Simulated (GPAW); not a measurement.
The system is Te2Pd.

```
CELL_PARAMETERS angstrom
0.00000 3.33749 3.33749
3.33749 0.00000 3.33749
3.33749 3.33749 0.00000
ATOMIC_POSITIONS crystal
Pd 0.00000 0.00000 0.00000
Te 0.25000 0.25000 0.25000
Te 0.75000 0.75000 0.75000
```

Measurements of this composition are mostly on another form, of space group No. 164.

Base run:

| Property | Result |
| --- | --- |
| Program | GPAW 26.7.0 |
| Functional | PBEsol |
| Potentials or basis | PAW data sets generated in the run's folder for this functional |
| Cutoff | 600 eV |
| Basis | pw |
| k mesh | 5 × 5 × 5 |
| Occupations | gaussian, width 0.05 eV |
| Spin | collinear spin, zero start |
| Starting moments | [0.0, 0.0, 0.0] μB |
| Hubbard terms | Pd d U = 7 eV |

Its results: band gap on the k mesh none (metal or under the smearing width); pressure -1.6 GPa.

Problem. The run is repeated on the same cell with these changes: spin from collinear spin, zero start to no spin polarisation; hubbard terms from Pd d U = 7 eV to Pd d U = 2 eV. What comes out?

Solution. Band gap on the k mesh none (metal or under the smearing width); pressure -1.2 GPa.

Several settings changed at once, so the effect can't be laid on one alone.

Caveats: the U is typed as a test and isn't derived for this compound; U without spin polarisation on a metal has little footing (some runs).

Run times: of two timed runs behind this (PBEsol+U single point; inputs of 3 atoms), the shorter took 16 s of wall time and the longer 29 s, on one thread of Arm Neoverse V2. The hosts were shared with other jobs.
